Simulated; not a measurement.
Electric field gradients in Ti4AlN3 under strain

The cell is an entry of the Crystallography Open Database (COD), relaxed with PBE at fixed cell and then changed (z stretched by 3 %, ions relaxed).

```cif
data_structure
_symmetry_space_group_name_H-M 'P 1'
_symmetry_Int_Tables_number 1
_cell_length_a 2.9910
_cell_length_b 2.9910
_cell_length_c 24.0979
_cell_angle_alpha 90.000
_cell_angle_beta 90.000
_cell_angle_gamma 120.000
_cell_volume 186.70
loop_
_atom_site_label
_atom_site_type_symbol
_atom_site_fract_x
_atom_site_fract_y
_atom_site_fract_z
_atom_site_occupancy
Ti1 Ti 0.00000 0.00000 0.15280 1
Ti2 Ti 0.00000 0.00000 0.65280 1
Ti3 Ti 0.00000 0.00000 0.34720 1
Ti4 Ti 0.00000 0.00000 0.84720 1
Ti5 Ti 0.33333 0.66667 0.05333 1
Ti6 Ti 0.66667 0.33333 0.55333 1
Ti7 Ti 0.33333 0.66667 0.44667 1
Ti8 Ti 0.66667 0.33333 0.94667 1
Al9 Al 0.33333 0.66667 0.25000 1
Al10 Al 0.66667 0.33333 0.75000 1
N11 N 0.00000 0.00000 0.00000 1
N12 N 0.00000 0.00000 0.50000 1
N13 N 0.66667 0.33333 0.10468 1
N14 N 0.33333 0.66667 0.60468 1
N15 N 0.66667 0.33333 0.39532 1
N16 N 0.33333 0.66667 0.89532 1
```

Sites (sets of like atoms) are named by element and the number of their first atom in this list.

All values are calculated (DFT, PBE, plane waves and PAW, scalar-relativistic, 420 eV cutoff, Γ-centred 14×14×2 k-points, Fermi–Dirac smearing 0.05 eV), not measured.

V_zz is the principal component of the electric field gradient with the largest magnitude, η = (V_xx − V_yy)/V_zz and C_Q = eQV_zz/h.

⁴⁷Ti: I = 5/2, Q = 302.0 mb; Al-27: I = 5/2, Q = 146.6 mb; N-14: I = 1, Q = 20.44 mb. Nuclear quadrupole moments: year-2017 set (Pyykkö).

| site | atoms (order as listed) | first shell | V_zz (10²¹ V/m²) | η | C_Q (MHz) |
| --- | --- | --- | --- | --- | --- |
| Ti1 | 1, 2, 3, 4 | 3 N at 2.08 Å | 1.61 | 0.00 | 11.8 |
| Ti5 | 5, 6, 7, 8 | 6 N at 2.12–2.15 Å | -0.56 | 0.00 | -4.05 |
| Al | 9, 10 | 6 Ti at 2.91 Å | -3.62 | 0.00 | -12.8 |
| N11 | 11, 12 | 6 Ti at 2.15 Å | -0.11 | 0.00 | -0.054 |
| N13 | 13, 14, 15, 16 | 6 Ti at 2.08–2.12 Å | 0.29 | 0.00 | 0.143 |

An axis of threefold or higher order runs through Ti1, Ti5, Al, N11 and N13, so V_zz lies along it and η is zero.

The run finds no gap above 0.1 eV (a metal, or nearly one), so the gradients can move by 10 % or more with the k-mesh.

Run time: the run behind this (16 atoms in its input) took 43 s on 4 threads of Intel Xeon Platinum 8259CL (Skylake/Cascade Lake), with a peak memory of 1.1 GiB. Launch command: `dft run input.yaml --threads 4 --pin off --max-ram 8192MiB --backend cpu --events-out ev --progress --plain --runs-dir out`. The host was shared, and the program was a development build.
